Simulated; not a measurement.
**Stability checks on a candidate for SnPb3O4**

The structure comes from a generated guess, relaxed at this level; another structure or a mixture of phases may lie lower.

Level of theory: DFT PBE, scalar-relativistic, plane waves, PAW. Settings of the last relaxation (8-atom cell): 420 eV, 6×6×6 k points, Gaussian smearing of 0.02 eV, no spin polarisation.

```cif
data_structure
_symmetry_space_group_name_H-M 'Pm'
_symmetry_Int_Tables_number 6
_cell_length_a 5.7978
_cell_length_b 4.7102
_cell_length_c 6.2563
_cell_angle_alpha 90.000
_cell_angle_beta 96.356
_cell_angle_gamma 90.000
_cell_volume 169.80
loop_
_atom_site_label
_atom_site_type_symbol
_atom_site_symmetry_multiplicity
_atom_site_Wyckoff_symbol
_atom_site_fract_x
_atom_site_fract_y
_atom_site_fract_z
_atom_site_occupancy
Sn1 Sn 1 a 0.00528 0.00000 0.79139 1
Pb1 Pb 1 b 0.00816 0.50000 0.21691 1
Pb2 Pb 1 b 0.45716 0.50000 0.78064 1
Pb3 Pb 1 a 0.54869 0.00000 0.22447 1
O1 O 1 a 0.91806 0.00000 0.11083 1
O2 O 1 b 0.07853 0.50000 0.86729 1
O3 O 1 b 0.61394 0.50000 0.13077 1
O4 O 1 a 0.37017 0.00000 0.87771 1
```

The zero of energy is the elements' standard structures at the same level (O₂ as a molecule); no fitted shifts are applied. The references include grey tin.

**Question.** These tests were run: energy against the elements; phonons on a 1×2×1 q mesh. What do they show?

**Answer.**

| test | result |
| --- | --- |
| energy against the elements | −1.124 eV/atom |
| phonons on a 1×2×1 q mesh | imaginary modes down to 113i cm⁻¹ |

It fails one test: phonons on a 1×2×1 q mesh. So it isn't even a local minimum.

Weakly bound directions are ill-defined at this level, which has no dispersion term. These runs have no spin–orbit coupling, which can matter for Pb. The run for the phonons used a 6×6×6 k mesh.

Wall time of the runs, where recorded: PBE single point (8 atoms), 8.9 s; PBE cell relaxation (2 runs, 8 atoms), 1.9 to 4.8 min each; PBE phonon run, 40 min. They ran on 4 threads of Intel Xeon at 2.5 GHz (Skylake/Cascade Lake). Launch command: `dft run input.yaml --threads 4 --pin off --max-ram 8192MiB --backend cpu --events-out ev --progress --plain --runs-dir out`. Each time covers all that its run computed. The hosts were shared, so the times are rough. The program was a development build.
